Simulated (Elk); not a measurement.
A metal with nuclear charge 46.91 (Pd–Ag)

The nuclei carry fractional charges, and the cell as many electrons: an alchemical model of alloying.

Elk 11.2.3 (with local patches), all-electron APW+lo, PBEsol, scalar-relativistic bands, R·Kmax = 7.5, lmax = 8, energies extrapolated to zero smearing, Fermi–Dirac smearing of 0.082 eV, spheres of 2.50 bohr, meshes bcc 17×17×17, fcc 16×16×16, hcp 15×15×8; all structures at 16.55 Å³/atom, hcp at c/a = 1.62. For eight real non-magnetic metals such differences agreed with a second LAPW code within 2 meV/atom on the same meshes, but the meshes themselves leave up to 10 meV/atom. N(EF) comes from the interpolated density of states. The volume was set, not relaxed.

```tsv
structure	E − E(bcc, no spin) (meV/atom)	N(EF), interpolated DOS (states/eV/atom)
bcc	0.0	0.27
fcc	-33.9	0.27
hcp	-34.6	?
```

(1) Fill in "N(EF), interpolated DOS (states/eV/atom)" for the row "hcp".

## Answers

(1) 0.28.

Run times: 3 timed runs behind this took 25 to 60 s of wall time each, on one thread of Arm Neoverse N1. Launch command: `OMP_NUM_THREADS=1 elk`. The hosts were shared, so the times are rough.
